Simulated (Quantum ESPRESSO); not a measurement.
HfGe: single point with PBE

The system is HfGe.

```
CELL_PARAMETERS angstrom
3.59577 0.00000 0.00000
0.00000 3.59577 0.00000
0.00000 0.00000 3.59577
ATOMIC_POSITIONS crystal
Hf 0.00000 0.00000 0.00000
Ge 0.50000 0.50000 0.50000
```

The cell was built by a generator and needn't be a form met in nature.

```yaml
Program: Quantum ESPRESSO 7.5
Task: single point
Functional: PBE
Potentials_or_basis: SSSP 1.3 efficiency PBE
Cutoff: 816 eV
Density_cutoff: 5987 eV
k_mesh: 7 × 7 × 7
Occupations: fermi-dirac, width 0.05 eV
Spin: no spin polarisation
```

```
Pressure               : -15.9 GPa
Band gap on the k mesh : none (metal or under the smearing width)
```

Levels at points of the mesh, in eV from the Fermi level:
```
           k point  band 11  band 12  band 13  band 14  band 15  band 16
(0.00, 0.00, 0.00)    -1.05    -1.05     1.45     1.45     1.45     2.76
```

Wall time 13 s on 1 thread of Intel(R) Xeon(R) 6975P-C (Granite Rapids) (shared host), peak memory 0.25 GiB.

Caveat: so large a pressure means that the cell lies far from this level's equilibrium, or that cutoff or potentials fall short. The run has no spin-orbit coupling, so splittings on Hf are missing.
